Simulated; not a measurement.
# SnCl2: a single-point run

Wanted: a converged single-point run for SnCl2, and a check of what comes out. The structure is shown as the input types it. The cell is built on a prototype (3R-MoS2 type) and needn't be the phase found in nature.

Program: an electronic-structure code. Level of theory: density functional or hybrid calculation with the settings of its input, plane waves (as first typed). These are calculated values, not measurements.

3 further runs of the same task are left out: 1 for a known fault of the program, 2 that didn't finish.

## Step 1: The starting structure

The structure is trigonal, space group R3m (No. 160). The conventional cell has a = 4.008 Å, b = 4.008 Å, c = 18.732 Å, α = 90.00°, β = 90.00°, γ = 120.00°. Sn (site symmetry 3m) has 6 Cl at 2.87 Å as nearest neighbours. Around Cl (site symmetry 3m) lie 3 Sn at 2.87 Å.

Structure file:

```xyz
3
Lattice="2.0039 1.1570 6.2438 -2.0039 1.1570 6.2438 0.0000 -2.3139 6.2438" Properties=species:S:1:pos:R:3 pbc="T T T"
Sn    0.0000    0.0000    0.0016
Cl    0.0000    0.0000    7.9443
Cl    0.0000    0.0000    4.5419
```

## Step 2: Running it

Contents of input.yaml:

```yaml
crystal:
  lattice:
    - [2.0039346333, 1.1569722, 6.2438445291]
    - [-2.0039346333, 1.1569722, 6.2438445291]
    - [0.0, -2.3139444, 6.2438445291]
  atoms:
    - { symbol: Sn, position: [8.28255e-05, 8.28255e-05, 8.28255e-05] }
    - { symbol: Cl, position: [0.4241129295, 0.4241129295, 0.4241129295] }
    - { symbol: Cl, position: [0.2424709117, 0.2424709117, 0.2424709117] }
kpoints:
  mp_grid: { grid: [6, 6, 6] }
hamiltonian:
  xc: pbe
scf:
  occupations: { method: fixed }
  n_extra_bands: 4
  max_iter: 51
output:
  forces: true
  stress: true
  eigenvalues: true
basis:
  ecutrho_ratio: 1
```

Run with:

```console
> dft run input.yaml --threads 4 --pin off --max-ram 3686MiB --backend cpu --events-out ev --progress --plain --runs-dir out
```

**Question.** How will this run end, and is anything wrong with its input?

The run converged and reported no error, with warnings (cutoff below recommended). Its log warns: «basis.ecutrho_ratio = 1 (ecutrho = 420 eV) is below the records' recommended 1680 eV»

In the input, basis.ecutrho_ratio is 1. The density cutoff must be at least four times the energy cutoff of the waves.

Run again and compare: delete basis.ecutrho_ratio (the default then holds).

Of two timed runs behind this (inputs of 3 atoms), the shorter took 3.6 s of wall time and the longer 4.5 s, on 4 threads (processor not recorded). For example: PBE single point, 4.5 s. The program was a development build.
